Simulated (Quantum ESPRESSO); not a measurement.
# EuO (Pm-3m) in Quantum ESPRESSO: a series of runs

Runs on EuO. Level: PBEsol+U. Tasks: single point, projected density of states.

All numbers are computed with Quantum ESPRESSO 7.5; they aren't measurements. Logs are shortened: lines on timing, memory, paths and dates and some standing lists are left out, and cuts for length are marked.

## (1) The structure

It takes space group Pm-3m (No. 221, cubic). The conventional cell has a = 3.080 Å, b = 3.080 Å, c = 3.080 Å, α = 90.00°, β = 90.00°, γ = 90.00°. Eu (site symmetry m-3m) is surrounded by 8 O at 2.67 Å. O (site symmetry m-3m) is surrounded by 8 Eu at 2.67 Å.

Measurements of this composition are mostly on another form, of space group No. 225.

## (2) Single point, PBEsol+U, collinear spin, ferromagnetic start

File pw.in:

```
&CONTROL
  calculation = 'scf'
  prefix = 'pwscf'
  outdir = './tmp'
  pseudo_dir = './pseudo'
  tprnfor = .true.
  tstress = .true.
  disk_io = 'nowf'
/
&SYSTEM
  ibrav = 0
  nat = 2
  ntyp = 2
  ecutwfc = 55
  ecutrho = 440
  nbnd = 21
  input_dft = 'pbesol'
  occupations = 'smearing'
  smearing = 'gaussian'
  degauss = 0.00367493
  nspin = 2
  starting_magnetization(1) = 0.4118
  starting_magnetization(2) = 0
/
&ELECTRONS
  conv_thr = 8d-08
  electron_maxstep = 100
  mixing_beta = 0.3
  mixing_ndim = 12
/
ATOMIC_SPECIES
Eu   151.9640 Eu.paw.z_17.atompaw.wentzcovitch.v1.2.upf
O     15.9990 O.pbe-n-kjpaw_psl.0.1.UPF
CELL_PARAMETERS angstrom
   3.0798380500    0.0000000000    0.0000000000
   0.0000000000    3.0798380500    0.0000000000
   0.0000000000    0.0000000000    3.0798380500
ATOMIC_POSITIONS crystal
Eu     0.0000000000    0.0000000000    0.0000000000
O      0.5000000000    0.5000000000    0.5000000000
K_POINTS automatic
3 3 3 0 0 0
HUBBARD {ortho-atomic}
U Eu-4f 2.0
```

Potentials or basis: SSSP 1.3 efficiency PBE.

On the command line:

```sh
> OMP_NUM_THREADS=1 pw.x -in pw.in > pw.out
```

pw.out:

```text
This program is part of the open-source Quantum ESPRESSO suite
     for quantum simulation of materials; please cite
         "P. Giannozzi et al., J. Phys.:Condens. Matter 21 395502 (2009);
         "P. Giannozzi et al., J. Phys.:Condens. Matter 29 465901 (2017);
         "P. Giannozzi et al., J. Chem. Phys. 152 154105 (2020);
     in publications or presentations arising from this work. More details at

     file Eu.paw.z_17.atompaw.wentzcovitch.v1.2.upf: wavefunction(s)  6S 0P 5D 0D 4F 0F renormalized
     file O.pbe-n-kjpaw_psl.0.1.UPF: wavefunction(s)  2P renormalized

     IMPORTANT: XC functional enforced from input :
     Exchange-correlation= PBESOL
                           (   1   4  10   8   0   0   0)
     Any further DFT definition will be discarded
     Please, verify this is what you really want

     Message from routine setup:
     using ibrav=0 with symmetry is DISCOURAGED, use correct ibrav instead

     G-vector sticks info
     --------------------
     sticks:   dense  smooth     PW     G-vecs:    dense   smooth      PW
     Sum        1201     593    177                30839    10827    1743

     Using Slab Decomposition

     bravais-lattice index     =            0
     lattice parameter (alat)  =       5.8201  a.u.
     unit-cell volume          =     197.1425 (a.u.)^3
     number of atoms/cell      =            2
     number of atomic types    =            2
     number of electrons       =        23.00
     number of Kohn-Sham states=           21
     kinetic-energy cutoff     =      55.0000  Ry
     charge density cutoff     =     440.0000  Ry
     scf convergence threshold =      8.0E-08
     mixing beta               =       0.3000
     number of iterations used =           12  plain     mixing
     Exchange-correlation= PBESOL
                           (   1   4  10   8   0   0   0)
     Hubbard projectors: ortho-atomic
     Hubbard parameters of DFT+U (Dudarev formulation) in eV:
     U(Eu-4f) =  2.0000

     Internal variables: lda_plus_u =T, lda_plus_u_kind = 0

     Internal variables: orbital_resolved =F, hub_pot_fix =F, apply_U = F

     celldm(1)=   5.820050  celldm(2)=   0.000000  celldm(3)=   0.000000
     celldm(4)=   0.000000  celldm(5)=   0.000000  celldm(6)=   0.000000

     crystal axes: (cart. coord. in units of alat)
               a(1) = (   1.000000   0.000000   0.000000 )
               a(2) = (   0.000000   1.000000   0.000000 )
               a(3) = (   0.000000   0.000000   1.000000 )

     reciprocal axes: (cart. coord. in units 2 pi/alat)
               b(1) = (  1.000000  0.000000  0.000000 )
               b(2) = (  0.000000  1.000000  0.000000 )
               b(3) = (  0.000000  0.000000  1.000000 )

     PseudoPot. # 1 for Eu read from file:
     Eu.paw.z_17.atompaw.wentzcovitch.v1.2.upf
     Pseudo is Projector augmented-wave + core cor, Zval = 17.0
     Generated using ATOMPAW code
     Shape of augmentation charge: BESSEL
     Using radial grid of 1109 points,  8 beta functions with:
                l(1) =   0
                l(2) =   0
                l(3) =   1
                l(4) =   1
                l(5) =   2
                l(6) =   2
                l(7) =   3
                l(8) =   3
     Q(r) pseudized with 0 coefficients

     PseudoPot. # 2 for O  read from file:
     O.pbe-n-kjpaw_psl.0.1.UPF
     Pseudo is Projector augmented-wave + core cor, Zval =  6.0
     Generated using "atomic" code by A. Dal Corso  v.5.0.99 svn rev. 10869
     Shape of augmentation charge: BESSEL
     Using radial grid of 1095 points,  4 beta functions with:
                l(1) =   0
                l(2) =   0
                l(3) =   1
                l(4) =   1
     Q(r) pseudized with 0 coefficients

     atomic species   valence    mass     pseudopotential
     Eu               17.00   151.96400     Eu( 1.00)
     O                 6.00    15.99900     O ( 1.00)

     Starting magnetic structure
     atomic species   magnetization
     Eu              0.412
     O               0.000

     48 Sym. Ops., with inversion, found

   Cartesian axes

     site n.     atom                  positions (alat units)
         1        Eu     tau(   1) = (   0.0000000   0.0000000   0.0000000  )
         2        O      tau(   2) = (   0.5000000   0.5000000   0.5000000  )

     number of k points=     4  Gaussian smearing, width (Ry)=  0.0037
                       cart. coord. in units 2pi/alat
        k(    1) = (   0.0000000   0.0000000   0.0000000), wk =   0.0370370
        k(    2) = (   0.0000000   0.0000000   0.3333333), wk =   0.2222222
        k(    3) = (   0.0000000   0.3333333   0.3333333), wk =   0.4444444
        k(    4) = (   0.3333333   0.3333333   0.3333333), wk =   0.2962963

     Dense  grid:    30839 G-vectors     FFT dimensions: (  40,  40,  40)

     Smooth grid:    10827 G-vectors     FFT dimensions: (  27,  27,  27)

     Generating pointlists ...
     new r_m :   0.3572 (alat units)  2.0791 (a.u.) for type    1
     new r_m :   0.3572 (alat units)  2.0791 (a.u.) for type    2

     Initial potential from superposition of free atoms

     starting charge      22.9953, renormalised to      23.0000

     STARTING HUBBARD OCCUPATIONS:

     =================== HUBBARD OCCUPATIONS ===================
     ------------------------ ATOM    1 ------------------------
     Tr[ns(  1)] (up, down, total) =   6.00000  0.00000  6.00000
     Atomic magnetic moment for atom   1 =   6.00000
     SPIN  1
     eigenvalues:
       0.857  0.857  0.857  0.857  0.857  0.857  0.857
     eigenvectors (columns):
       1.000  0.000  0.000  0.000  0.000  0.000  0.000
       0.000  1.000  0.000  0.000  0.000  0.000  0.000
       0.000  0.000  1.000  0.000  0.000  0.000  0.000
       0.000  0.000  0.000  1.000  0.000  0.000  0.000
       0.000  0.000  0.000  0.000  1.000  0.000  0.000
       0.000  0.000  0.000  0.000  0.000  1.000  0.000
       0.000  0.000  0.000  0.000  0.000  0.000  1.000
     occupation matrix ns (before diag.):
[... 14 lines left out ...]
       0.000  0.000  0.000  1.000  0.000  0.000  0.000
       0.000  0.000  0.000  0.000  1.000  0.000  0.000
       0.000  0.000  0.000  0.000  0.000  1.000  0.000
       0.000  0.000  0.000  0.000  0.000  0.000  1.000
     occupation matrix ns (before diag.):
       0.000  0.000  0.000  0.000  0.000  0.000  0.000
       0.000  0.000  0.000  0.000  0.000  0.000  0.000
       0.000  0.000  0.000  0.000  0.000  0.000  0.000
       0.000  0.000  0.000  0.000  0.000  0.000  0.000
       0.000  0.000  0.000  0.000  0.000  0.000  0.000
       0.000  0.000  0.000  0.000  0.000  0.000  0.000
       0.000  0.000  0.000  0.000  0.000  0.000  0.000

     Number of occupied Hubbard levels =    6.0000

     Atomic wfc used for Hubbard projectors are orthogonalized

     Starting wfcs are   36 randomized atomic wfcs

     Self-consistent Calculation

     iteration #  1     ecut=    55.00 Ry     beta= 0.30
     Davidson diagonalization with overlap
     ethr =  1.00E-02,  avg # of iterations =  2.0

     =================== HUBBARD OCCUPATIONS ===================
     ------------------------ ATOM    1 ------------------------
     Tr[ns(  1)] (up, down, total) =   6.73955  0.06004  6.79959
     Atomic magnetic moment for atom   1 =   6.67951
     SPIN  1
     eigenvalues:
       0.961  0.961  0.961  0.962  0.962  0.962  0.971
     eigenvectors (columns):
       0.081 -0.983  0.163  0.000  0.000 -0.000 -0.000
      -0.575 -0.080 -0.194  0.255 -0.189 -0.724 -0.000
      -0.204  0.078  0.572  0.067  0.768 -0.176 -0.000
       0.000  0.000 -0.000  0.943 -0.005  0.334 -0.000
[... 189 lines left out ...]
     iteration # 17     ecut=    55.00 Ry     beta= 0.30
     Davidson diagonalization with overlap
     ethr =  5.06E-09,  avg # of iterations =  2.2

     Magnetic moment per site  (integrated on atomic sphere of radius R)
     atom   1 (R=0.357)  charge= 14.0852  magn=  6.6912
     atom   2 (R=0.357)  charge=  6.6144  magn= -0.0784

     End of self-consistent calculation

     =================== HUBBARD OCCUPATIONS ===================
     ------------------------ ATOM    1 ------------------------
     Tr[ns(  1)] (up, down, total) =   6.52466  0.06313  6.58779
     Atomic magnetic moment for atom   1 =   6.46152
     SPIN  1
     eigenvalues:
       0.756  0.957  0.957  0.957  0.966  0.966  0.966
     eigenvectors (columns):
      -0.000 -0.070  0.921  0.383  0.000  0.000 -0.000
      -0.000  0.572  0.120 -0.182  0.274 -0.028 -0.741
      -0.000  0.214 -0.207  0.535  0.177  0.770  0.036
      -0.000 -0.000 -0.000 -0.000  0.911 -0.226  0.345
      -1.000 -0.000  0.000 -0.000 -0.000  0.000  0.000
      -0.000 -0.739 -0.155  0.235  0.212 -0.022 -0.574
      -0.000  0.276 -0.267  0.691 -0.137 -0.596 -0.028
     occupation matrix ns (before diag.):
[... 14 lines left out ...]
      -0.903  0.193  0.384 -0.000 -0.000 -0.000  0.000
      -0.000 -0.000 -0.000  0.000 -0.000 -0.000 -1.000
      -0.240 -0.000 -0.563  0.740  0.090 -0.264  0.000
       0.108  0.601 -0.047 -0.278  0.169 -0.721  0.000
     occupation matrix ns (before diag.):
       0.008  0.000  0.000  0.000 -0.000  0.000  0.000
       0.000  0.007  0.000  0.000 -0.000 -0.001 -0.000
       0.000  0.000  0.007  0.000 -0.000  0.000  0.001
       0.000  0.000  0.000  0.007 -0.000 -0.000  0.000
      -0.000 -0.000 -0.000 -0.000  0.020 -0.000 -0.000
       0.000 -0.001  0.000 -0.000 -0.000  0.007  0.000
       0.000 -0.000  0.001  0.000 -0.000  0.000  0.007

     Number of occupied Hubbard levels =    6.5878

 ------ SPIN UP ------------

          k = 0.0000 0.0000 0.0000 (  1357 PWs)   bands (ev):

   -25.5744  -3.4890  -3.4890  -3.4890  -2.1392  13.1921  13.1921  13.1921
    14.9413  14.9413  14.9413  14.9909  14.9909  15.6353  15.6353  15.6353
    15.7186  17.6001  23.6267  23.6267  23.6267
[... 15 lines left out ...]
   -25.1548  -4.7234  -4.4931  -4.4931  -1.3463  11.0490  11.0490  11.9364
    15.0086  15.0524  15.0524  15.1520  15.2150  15.2150  15.7175  19.6305
    21.1962  21.1962  22.0178  22.0178  24.6240

 ------ SPIN DOWN ----------

          k = 0.0000 0.0000 0.0000 (  1357 PWs)   bands (ev):

   -22.5624  -2.2047  -1.0991  -1.0991  -1.0991  13.4486  13.4486  13.4486
    16.3910  16.3910  18.6836  21.4490  21.4490  21.4490  21.6056  21.9185
    21.9185  21.9185  25.0422  25.0422  25.0422
[... 15 lines left out ...]
   -22.0718  -2.8485  -2.1891  -2.1891  -1.0562  11.2897  11.2897  12.1559
    20.3013  21.1913  21.1913  21.4705  21.4705  21.4737  21.8033  21.8093
    22.5538  22.5538  23.8813  23.8813  26.0549

     the Fermi energy is    15.8774 ev

!    total energy              =    -676.43127184 Ry
     total all-electron energy =      -785.278164 Ry
     estimated scf accuracy    <       0.00000008 Ry
     smearing contrib. (-TS)   =      -0.00057116 Ry
     internal energy E=F+TS    =    -676.43070068 Ry

     The total energy is F=E-TS. E is the sum of the following terms:
     one-electron contribution =     -49.16976125 Ry
     hartree contribution      =      46.64999399 Ry
     xc contribution           =     -28.61267452 Ry
     ewald contribution        =    -186.54763101 Ry
     Hubbard energy            =       0.03449428 Ry
     one-center paw contrib.   =    -458.78512216 Ry

     total magnetization       =     7.00 Bohr mag/cell
     absolute magnetization    =     7.20 Bohr mag/cell

     convergence has been achieved in  17 iterations

     Forces acting on atoms (cartesian axes, Ry/au):

     atom    1 type  1   force =     0.00000000    0.00000000    0.00000000
     atom    2 type  2   force =     0.00000000    0.00000000    0.00000000

     Total force =     0.000000     Total SCF correction =     0.000000

     Computing stress (Cartesian axis) and pressure

          total   stress  (Ry/bohr**3)                   (kbar)     P=      -37.03
  -0.00025172   0.00000000   0.00000000          -37.03        0.00        0.00
   0.00000000  -0.00025172   0.00000000            0.00      -37.03        0.00
   0.00000000   0.00000000  -0.00025172            0.00        0.00      -37.03

=------------------------------------------------------------------------------=
   JOB DONE.
=------------------------------------------------------------------------------=
```

Wall time 76 s (1 thread of Intel Xeon Platinum 8375C at 2.90GHz (Ice Lake), shared host); peak memory 0.35 GiB.

Results:

| Quantity | Value |
| --- | --- |
| Free energy | -9203.3163 eV |
| Pressure | -3.7 GPa |
| Band gap on the k mesh | none (metal or under the smearing width) |
| Net moment | 7.00 μB per cell |
| Absolute moment | 7.20 μB per cell |
| Site moments | Eu +6.69; O -0.08 μB |
| Valence electrons inside the program's atomic spheres | Eu 14.09; O 6.61 |

Eigenvalues of the final occupation matrices:
```
   site  spin  trace                         eigenvalues
Eu 1 4f     1   6.52  0.76 0.96 0.96 0.96 0.97 0.97 0.97
Eu 1 4f     2   0.06  0.01 0.01 0.01 0.01 0.01 0.01 0.02
```

Caveat: the k mesh is coarse (spacing up to 0.68 Å⁻¹), so the values aren't converged; the potentials were made for another functional, which shifts forces and pressure; spin-orbit coupling is left out, which moves the levels of the heavy elements; a cell with one magnetic atom can't hold antiferromagnetic order, which such compounds often take.

## (3) Projected density of states, PBEsol+U, collinear spin, zero start

Edit pw.in of step 2 so:

```diff
@@ -7,3 +7,3 @@
   tstress = .true.
-  disk_io = 'nowf'
+  disk_io = 'low'
 /
@@ -21,4 +21,5 @@
   nspin = 2
-  starting_magnetization(1) = 0.4118
+  starting_magnetization(1) = 0
   starting_magnetization(2) = 0
+  tot_magnetization = 0
 /
```

File pp_density.in:

```
&INPUTPP
  prefix = 'pwscf'
  outdir = './tmp'
  filplot = 'density.dat'
  plot_num = 0
/
&PLOT
  nfile = 1
  filepp(1) = 'density.dat'
  iflag = 3
  output_format = 6
  fileout = 'density.cube'
/
```

File pp_potential.in:

```
&INPUTPP
  prefix = 'pwscf'
  outdir = './tmp'
  filplot = 'potential.dat'
  plot_num = 11
/
&PLOT
  nfile = 1
  filepp(1) = 'potential.dat'
  iflag = 3
  output_format = 6
  fileout = 'potential.cube'
/
```

File pp_spin.in:

```
&INPUTPP
  prefix = 'pwscf'
  outdir = './tmp'
  filplot = 'spin.dat'
  plot_num = 6
/
&PLOT
  nfile = 1
  filepp(1) = 'spin.dat'
  iflag = 3
  output_format = 6
  fileout = 'spin.cube'
/
```

File nscf.in:

```
&CONTROL
  calculation = 'nscf'
  prefix = 'pwscf'
  outdir = './tmp'
  pseudo_dir = './pseudo'
  disk_io = 'low'
/
&SYSTEM
  ibrav = 0
  nat = 2
  ntyp = 2
  ecutwfc = 55
  ecutrho = 440
  nbnd = 21
  input_dft = 'pbesol'
  occupations = 'tetrahedra_opt'
  nspin = 2
  starting_magnetization(1) = 0
  starting_magnetization(2) = 0
/
&ELECTRONS
  conv_thr = 1d-08
  electron_maxstep = 100
  mixing_beta = 0.3
  mixing_ndim = 12
/
ATOMIC_SPECIES
Eu   151.9640 Eu.paw.z_17.atompaw.wentzcovitch.v1.2.upf
O     15.9990 O.pbe-n-kjpaw_psl.0.1.UPF
CELL_PARAMETERS angstrom
   3.0798380500    0.0000000000    0.0000000000
   0.0000000000    3.0798380500    0.0000000000
   0.0000000000    0.0000000000    3.0798380500
ATOMIC_POSITIONS crystal
Eu     0.0000000000    0.0000000000    0.0000000000
O      0.5000000000    0.5000000000    0.5000000000
K_POINTS automatic
5 5 5 0 0 0
HUBBARD {ortho-atomic}
U Eu-4f 2.0
```

File projwfc.in:

```
&PROJWFC
  prefix = 'pwscf'
  outdir = './tmp'
  filpdos = 'p'
  Emin = -15
  Emax = 10
  DeltaE = 0.05
/
```

Potentials or basis: SSSP 1.3 efficiency PBE.

On the command line:

```sh
> OMP_NUM_THREADS=1 pw.x -in pw.in > pw.out
> OMP_NUM_THREADS=1 pp.x -in pp_density.in > pp_density.out
> OMP_NUM_THREADS=1 pp.x -in pp_potential.in > pp_potential.out
> OMP_NUM_THREADS=1 pp.x -in pp_spin.in > pp_spin.out
> OMP_NUM_THREADS=1 pw.x -in nscf.in > nscf.out
> OMP_NUM_THREADS=1 projwfc.x -in projwfc.in > projwfc.out
```

Wall time 2.7 min (1 thread of Intel Xeon Platinum 8375C at 2.90GHz (Ice Lake), shared host); peak memory 0.35 GiB.

Results (log left out):

| Property | Result |
| --- | --- |
| Free energy | -9193.8712 eV |
| Pressure | -17.5 GPa |
| Net moment | 0.00 μB per cell |
| Absolute moment | 0.00 μB per cell |
| Valence electrons inside the program's atomic spheres | Eu 14.03; O 6.59 |

Eigenvalues of the final occupation matrices:
| site | spin | trace | eigenvalues |
| --- | --- | --- | --- |
| Eu 1 4f | 1 | 3.27 | 0.03 0.51 0.51 0.51 0.57 0.57 0.57 |
| Eu 1 4f | 2 | 3.27 | 0.03 0.51 0.51 0.51 0.57 0.57 0.57 |

Caveat: the k mesh is coarse (spacing up to 0.68 Å⁻¹), so the values aren't converged; the potentials were made for another functional, which shifts forces and pressure; spin-orbit coupling is left out, which moves the levels of the heavy elements; the total moment is fixed, so each spin has its own Fermi level.
